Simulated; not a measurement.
Theory: DFT PBE, scalar-relativistic, plane waves, PAW. Cutoff 420 eV, Γ-centred meshes of about 0.25 Å⁻¹ or finer for metals and 0.3 Å⁻¹ for insulators (2π included), Gaussian smearing. No spin polarisation.

These are static total energies at zero pressure.

Two relaxed structures of Nb₂Te₅:

A. Space group C2/m (No. 12), monoclinic, a = 15.081 Å, b = 3.425 Å, c = 8.497 Å, β = 92.6°. Nb is surrounded by 6 Te at 2.85–2.89 Å, 1 Nb at 3.01 Å, 2 Nb at 3.43 Å and 2 Te at 3.47 Å; Te on a site of symmetry m is surrounded by 4 Nb at 2.87–2.89 Å and 5 Te at 3.43–3.75 Å; Te on a second site of symmetry m has 2 Nb at 2.85 Å and 1 Te at 2.98 Å; Te on a site of symmetry 2/m is surrounded by 2 Te at 2.98 Å, 2 Te at 3.43 Å, 4 Nb at 3.47 Å and 2 Te at 3.75 Å.

B. Space group Immm (No. 71), orthorhombic, a = 3.682 Å, b = 8.908 Å, c = 11.222 Å. Nb is surrounded by 8 Te at 2.88–3.02 Å and 2 Nb at 3.68 Å; Te on a site of symmetry mmm has 4 Nb at 3.02 Å; around Te on a site of symmetry m lie 3 Nb at 2.88–2.98 Å and 4 Te at 3.13–3.32 Å.

Task: Which form is favoured at zero pressure, and by what margin per atom?

Result: B is lower, by 57 meV/atom. A has space group C2/m (No. 12), 31.3 Å³/atom and no gap on its mesh; B has space group Immm (No. 71), 26.3 Å³/atom and no gap. Counting Te atoms around Nb (those within 1.25 times the shortest such distance or 1.15 times the sum of covalent radii, 1.27 where that leaves under three; a plus sign parts nearer from farther groups), A has Nb 6+2 and B has Nb 8. A holds Te–Te units of three or more atoms (shortest 2.98 Å); in B the shortest Te–Te distance is 3.13 Å, near bonding range too. Both come from trial cells of a structure search.

No dispersion correction is applied, so the spacing and binding between layers, chains or molecules are poorly described (C2/m), and this can change margins and order among such cells. Spin–orbit coupling, which can matter for Te, is left out. Trial moments fell under 0.15 μB along the way in C2/m and Immm; another start might hold them. With atoms moved at random, B came back. A had no clear such test and can be a saddle point.

Wall-clock times with 7 atoms in the input, where recorded: PBE single point (2 runs), 2.5 to 3.4 min each; PBE cell relaxation (2 runs), 19 to 21 min each. They ran on one thread of Arm Neoverse N1. Launch command: `dft run input.yaml --threads 1 --pin off --max-ram 2560MiB --backend cpu --events-out ev --progress --plain --runs-dir out`. The times give a sense of scale, and aren't a controlled comparison. The hosts were shared, and the program was a development build.
